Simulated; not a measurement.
**Slab of fcc Pt (100), 5 layers**

The slab is cut from the fcc crystal, the stable phase, as relaxed on PAW files (15.31 Å³/atom), with 16 Å of vacuum and a dipole correction:

```
Pt
1.0
     2.78713    0.00000    0.00000
     0.00000    2.78713    0.00000
     0.00000    0.00000   23.88320
Pt
5
Direct
  0.00000 0.00000 0.33496
  0.50000 0.50000 0.41748
  0.00000 0.00000 0.50000
  0.50000 0.50000 0.58252
  0.00000 0.00000 0.66504
```

Computed with an electronic-structure code; functional r²SCAN, scalar-relativistic. Settings: a Γ-centred 13×13×1 k mesh, Fermi–Dirac smearing of 0.1 eV, no spin polarisation. Methods: LAPW: all electrons, basis error target 1 meV/atom; PAW: frozen-core files, cutoff 500 eV.

The bulk energy comes from a cell in the slab's orientation on a 13×13×9 mesh. The surface energy is (E(slab) − N·E(bulk))/2A at zero smearing, the mean of both faces; thin slabs carry quantum-size effects.

Spin–orbit coupling is left out, which matters for the heavy atoms. The PAW files were made under PBE.

As cut, the LAPW slab lies 2.032 eV above 5 atoms of bulk. What surface energy is that?

Over two faces of 7.77 Å² it is 130.8 meV/Å², and times 16.02 J/m² per eV/Å² that gives γ = 2.095 J/m².

What do relaxation and the other method give, and what work function comes out?



```
method  γ as cut (J/m²)  γ relaxed (J/m²)  Φ as cut (eV)  Φ relaxed (eV)
  LAPW            2.095             2.074           5.73            5.72
   PAW            2.095             2.072           5.73            5.72
```

How do the spacings between the planes relax?

From the bottom face up: d12 -2.6 % of 1.971 Å, d23 -0.6 % of 1.971 Å, d34 -0.6 % of 1.971 Å, d45 -2.6 % of 1.971 Å.

What changes if relativity is switched off, at the same positions?

LAPW then gives: no gap, work function 4.99 eV.

What changes if the vacuum is set to 13 Å?

LAPW then gives: no gap, work function 5.72 eV; PAW: no gap, work function 5.72 eV.

A 4f core hole is made on one atom of each kind in every 1×1 cell (PAW hole dataset, neutral cell, valence without spin). What does it cost by layer?

layer 1 71.75 eV, layer 2 72.46 eV, layer 3 72.45 eV. Shifts between layers mean more than the absolute values, and a whole layer of holes screens otherwise than one hole.

Time and hardware: 10 timed runs behind this (inputs of 2 to 5 atoms) needed 4.8 s to 4.5 min of wall time each (median 90 s), on 2 threads of Intel Xeon Platinum 8488C (Sapphire Rapids). Launch command: `dft run input.yaml --threads 2 --pin off --max-ram 4096MiB --backend cpu --events-out ev --progress --plain --runs-dir out`. The hosts were shared, and the program was a development build.
